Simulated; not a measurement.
An input:

```yaml
crystal:
  lattice:
    - [0.0, 1.7368662927, 1.7368662927]
    - [1.7368662927, 0.0, 1.7368662927]
    - [1.7368662927, 1.7368662927, 0.0]
  atoms:
    - { symbol: C, position: [0.5, 0.5, 0.5] }
    - { symbol: C, position: [0.75, 0.75, 0.75] }
hamiltonian:
  xc: pbe
  pseudopotentials:
    kind: paw
    paw:
      C: "pseudopotentials/C.paw"
basis:
  ecutwfc: 420
  fft_grid_basis: typed
kpoints:
  mp_grid: { grid: [13, 13, 13], shift: [0, 0, 0] }
magnetization:
  spin_polarized: false
scf:
  occupations: { method: fermi_dirac, width: 0.05 }
  lower_state_search: "off"
output:
  stress: true
```

and its output:

```
Engine: dft, x86_64-unknown-linux-gnu
Pseudopotentials: kind: paw
Pseudopotential: C, paw, valence charge 4, recommended cutoff 420 eV (normal) 
Functional definition: PBE
  parameter kappa = 0.804
  parameter beta = 0.06672455060314922
  exchange = pbe_x(kappa = kappa, mu = beta*pi^2/3)
  correlation = pbe_c(beta = beta)
Crystal: 2 atoms, lattice volume = 10.479 Å³
Basis set: ecut = 420 eV, 181 PW (Γ)
Bands: 8, of which v1, the nominal top of the filled ones, is band 4 counted from 1 (3 counted from 0)
Symmetry: 48 space group operations
Space group: Fd-3m (ITA 227), of the structure as read, at distance tolerance 2.2e-5 Å
k-points: 84 of 2197
Non-local potential: C, projectors of the file, l = 0: 2, l = 1: 2, l = 2: 1
PAW form: soft (Blöchl's): semilocal exchange-correlation on the pseudo side does not see the compensation charge
PAW one-centre angular grid: C, 110 points (default); XC on 64 Gauss nodes
Initial density: superposition of atomic densities (neutral atoms: chi_scale 0, normalization atom), corrected by the library's trained network
Initial wavefunctions: pseudopotential atomic-orbital guess
Functional: x = pbe(κ = 0.804, μ = 0.2195149727645171), c = pbe(β = 0.06672455060314922)
SCF iter   1: F=—  HF=-501.503584 eV  |F-HF|=—  |Δ(HF+E_count)|=         —  Δρ=3.61e-3  dr2=5.69e-4  ethr=1.77e-3  ⟨swp⟩=4.7  Hψ=4354  notcnv=0
SCF iter   2: F=—  HF=-501.503701 eV  |F-HF|=—  |Δ(HF+E_count)|=   1.18e-4  Δρ=1.48e-3  dr2=6.77e-5  ethr=7.12e-6  ⟨swp⟩=2.2  Hψ=1639  notcnv=0
SCF iter   3: F=—  HF=-501.503780 eV  |F-HF|=—  |Δ(HF+E_count)|=   7.84e-5  Δρ=2.50e-4  dr2=1.13e-6  ethr=8.47e-7  ⟨swp⟩=2.2  Hψ=1017  notcnv=0
iter 4 did not close the SCF: its close was put off for the readings that it lacked (scf_convergence_deferred on its scf_iter line)
SCF iter   4: F=-501.503783 eV  HF=-501.503783 eV  |F-HF|=1.05e-8  |Δ(HF+E_count)|=   3.60e-6  Δρ=2.02e-5  dr2=2.74e-8  ethr=1.41e-8  ⟨swp⟩=2.4  Hψ=979  notcnv=0
iter 5 did not close the SCF: its close was put off for the readings that it lacked (scf_convergence_deferred on its scf_iter line)
SCF iter   5: F=-501.503783 eV  HF=-501.503783 eV  |F-HF|=4.21e-11  |Δ(HF+E_count)|=   7.16e-9  Δρ=3.42e-6  dr2=6.00e-10  ethr=3.43e-10  ⟨swp⟩=2.2  Hψ=1009  notcnv=0
SCF iter   6: F=-501.503783 eV  HF=-501.503783 eV  |F-HF|=0.00e0  |Δ(HF+E_count)|=  3.09e-11  Δρ=3.43e-8  dr2=3.26e-14  ethr=7.50e-12  ⟨swp⟩=1.2  Hψ=2035  notcnv=0
SCF 1 converged in 6 iterations: F = -501.503783 eV  dr2 = 3.26e-14
SCF converged after 6 iterations
Free energy (F): -501.503783 eV
Harris-Foulkes:  -501.503783 eV  (|F-HF|=0.00e0)
Internal energy: -501.503783 eV  (E = F + TS)
E sigma→0 (E₀):  -501.503783 eV
Fermi energy:    16.933667 eV
--- Per-component energies (eV) ---
  E_band       = 42.483126
  E_kinetic    = 190.186584
  E_local      = -116.642692  (includes V_loc(G=0)·N_el)
  E_nonlocal   = 54.370575
  E_hartree    = 25.684627
  E_xc         = -98.880137
  E_vxc        = -122.858297  (∫ρ·V_xc dr)
  E_paw        = -198.944908  (= ΣΔE_a)
  E_vpaw       = -13.942317  (= ΣTr[D̂ρ^β])
  E_aug_tail   = 0.000017  (compensation charges beyond the density's cutoff)
  E_ewald      = -357.277851
  E_smearing   = -0.000000  (= −TS)
  E_closure    = 0.000000  (closes the sum)
  Σ components = -501.503783   (vs F -501.503783, Δ=0.00e0)
--- Stress (GPa, compression-positive) ---
       42.043014      -0.000000       0.000000
        0.000000      42.043014      -0.000000
        0.000000       0.000000      42.043014
  P = ⅓ Tr σ = 42.0430 GPa (420.430 kbar)
```

Command:

```sh
dft run input.yaml --threads 1 --pin off --max-ram 3584MiB --backend cpu --events-out ev --progress --plain --runs-dir out
```

On 1 thread of Intel(R) Xeon(R) Platinum 8259CL CPU @ 2.50GHz (Skylake/Cascade Lake) (shared host) this took about 1.2 s of wall time and 1.1 s of CPU time.
